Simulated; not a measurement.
Put In3Te5 in Pm-3m (No. 221): In on 3d; Te on 3c, 1a and 1b.

Computed with DFT PBE, scalar-relativistic, plane waves, PAW. Cutoff 420 eV, Γ-centred mesh, Gaussian smearing, no spin polarisation.

Energies over the elements count from the elements' standard structures at the same level, with no fitted energy shifts.

**Question.** Predict the relaxed structure.

**Answer.**

Space group Pm-3m (No. 221). a = 6.325 Å, b = 6.325 Å, c = 6.325 Å, α = 90.00°, β = 90.00°, γ = 90.00°
```
atom  site  symmetry       x       y       z
  In    3d    4/mm.m  0.5000  0.0000  0.0000
  Te    3c    4/mm.m  0.0000  0.5000  0.5000
  Te    1a      m-3m  0.0000  0.0000  0.0000
  Te    1b      m-3m  0.5000  0.5000  0.5000
```

In has 6 Te at 3.16 Å; Te on a site of symmetry 4/mmm is surrounded by 2 Te at 3.16 Å and 4 In at 3.16 Å; around Te on a site of symmetry m-3m lie 6 In at 3.16 Å; around Te on a second site of symmetry m-3m lie 6 Te at 3.16 Å.

**Question.** Where does its energy lie, and is it a metal?

**Answer.** The energy over the elements is −0.19 eV/atom and the gap on the 6×6×6 mesh of the 8-atom cell is 0 eV (a metal). Whether it is stable depends on the other phases of the system, which aren't compared here.

The last run used Gaussian smearing of 0.10 eV. These runs have no spin–orbit coupling, which can matter for Te. An odd number of electrons in the primitive cell allows no gap without spin; a larger cell or a magnetic state could open one. The cell is a metal run without spin; a magnetic state may lie lower. The reference form of Te is held partly by dispersion forces, which this level lacks. A structure relaxed within its symmetry needn't be a true minimum.

Of two of the runs behind this (PBE cell relaxation; inputs of 8 atoms), the shorter took 12 s of wall time and the longer 1.7 min, on one thread of Arm Neoverse V1. Launch command: `dft run input.yaml --threads 1 --pin off --max-ram 2560MiB --backend cpu --events-out ev --progress --plain --runs-dir out`. The hosts were shared, and the program was a development build.
